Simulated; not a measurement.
**Gaps and volumes of ordered Ga(As,Sb) (wurtzite)**

Small ordered supercells, each relaxed with r2SCAN; x is the share of Sb. They stand for particular orderings, not for the random alloy. All cells are spin-unpolarised, without nuclear motion, and some may be hypothetical.

Ga₄SbAs₃ (Cm, 8 atoms):
```
CELL_PARAMETERS angstrom
7.59534 -2.04097 0.03577
7.59534 2.04097 0.03577
-3.30489 0.00000 6.23805
ATOMIC_POSITIONS crystal
As 0.00393 0.00393 0.67133
As 0.75000 0.75000 0.08518
Ga 0.18743 0.18743 0.86507
Ga 0.93667 0.93667 0.27282
As 0.49667 0.49667 0.16401
Sb 0.25079 0.25079 0.58114
Ga 0.67965 0.67965 0.33406
Ga 0.44488 0.44488 0.77639
```

Ga₂SbAs (P3m1, 8 atoms):
```
CELL_PARAMETERS angstrom
4.16753 0.00000 0.00000
-2.08376 3.60919 0.00000
0.00000 0.00000 13.72944
ATOMIC_POSITIONS crystal
As 0.66667 0.33333 0.99307
Sb 0.66667 0.33333 0.50589
As 0.33333 0.66667 0.75668
Sb 0.33333 0.66667 0.24253
Ga 0.66667 0.33333 0.81265
Ga 0.66667 0.33333 0.31343
Ga 0.33333 0.66667 0.57753
Ga 0.33333 0.66667 0.04822
```

Ga₂SbAs (Pmc2_1, 8 atoms):
```
CELL_PARAMETERS angstrom
4.16286 0.00000 0.00000
0.00000 7.19874 0.00000
0.00000 0.00000 6.85649
ATOMIC_POSITIONS crystal
As 0.00000 0.66211 0.00058
Sb 0.50000 0.17025 0.00074
Sb 0.50000 0.82975 0.50074
As 0.00000 0.33789 0.50058
Ga 0.00000 0.65298 0.36185
Ga 0.50000 0.18085 0.38683
Ga 0.50000 0.81915 0.88683
Ga 0.00000 0.34702 0.86185
```

Ga₄Sb₃As (P3m1, 8 atoms):
```
CELL_PARAMETERS angstrom
4.24883 0.00000 0.00000
-2.12442 3.67960 0.00000
0.00000 0.00000 13.98693
ATOMIC_POSITIONS crystal
As 0.66667 0.33333 0.99986
Sb 0.66667 0.33333 0.49959
Sb 0.33333 0.66667 0.75592
Sb 0.33333 0.66667 0.24317
Ga 0.66667 0.33333 0.82324
Ga 0.66667 0.33333 0.30969
Ga 0.33333 0.66667 0.56645
Ga 0.33333 0.66667 0.05208
```

d is direct, i indirect.
```json
{"cell": "Ga4SbAs3 (Cm, 8 atoms)", "x": "0.250", "volume (Å³/atom)": "24.24", "gap, PBE (eV)": "0.01 i (Y₂–Γ (0.90) → Γ)", "gap, r2SCAN (eV)": "0.18 d (Γ)", "gap, HSE06 (eV)": "0.56 d (Γ)"}
{"cell": "Ga2SbAs (P3m1, 8 atoms)", "x": "0.500", "volume (Å³/atom)": "25.81", "gap, PBE (eV)": "none (overlap 0.06)", "gap, r2SCAN (eV)": "none (overlap 0.05)", "gap, HSE06 (eV)": "0.11 d (Γ)"}
{"cell": "Ga2SbAs (Pmc2_1, 8 atoms)", "x": "0.500", "volume (Å³/atom)": "25.68", "gap, PBE (eV)": "0.01 i (Y–Γ (0.90) → Γ)", "gap, r2SCAN (eV)": "0.30 d (Γ)", "gap, HSE06 (eV)": "0.67 d (Γ)"}
{"cell": "Ga4Sb3As (P3m1, 8 atoms)", "x": "0.750", "volume (Å³/atom)": "27.33", "gap, PBE (eV)": "none (overlap 0.14)", "gap, r2SCAN (eV)": "none (overlap 0.09)", "gap, HSE06 (eV)": "–"}
```

Q: Which of the orderings at x = 0.500 has the lowest r2SCAN energy?

A: Ga₂SbAs (Pmc2_1, 8 atoms); above it Ga₂SbAs (P3m1, 8 atoms) by 13 meV an atom.

Spin-orbit coupling is left out, which matters wherever the heavy atoms make up the band edges.

Overlapping bands make a metal at that level, for which these meshes are coarse; small forces, stresses and energy differences are uncertain. A small overlap in a semilocal functional can be an artefact that a hybrid or GW lifts.

Where an edge lies off the special points, it is a point of the mesh or the k point where a search put PBE's edge or least direct gap, reused for the other functionals, whose own edges may lie a little apart; PBE's own value is read along its path and can be a few hundredths of an eV high.

The meshes of the hybrids are coarse, so their gaps aren't converged to the digits shown.

Wall-clock times with 8 atoms in the input: PBE relaxation (4 runs), 21 s to 2.5 min each on 2 to 4 threads; PBE band structure (4 runs), 9.4 to 43 s each on 2 to 4 threads; r2SCAN single point (4 runs), 8.6 to 51 s each on 2 to 4 threads; r2SCAN relaxation (4 runs), 29 s to 3.6 min each on 2 to 4 threads; HSE06 single point (3 runs), 58 s to 6.1 min each on 2 to 4 threads, plus one NVIDIA H100 GPU for one of the runs. They ran on 2 to 4 threads of various AMD EPYC and Arm Neoverse processors, plus one NVIDIA H100 GPU for one of the runs. Launch command of the longest: `dft run input.yaml --threads 4 --pin off --max-ram 6451MiB --backend cpu --events-out ev --progress --plain --runs-dir out`. The times give a sense of scale, and aren't a controlled comparison. The hosts were shared, and the program was a development build.
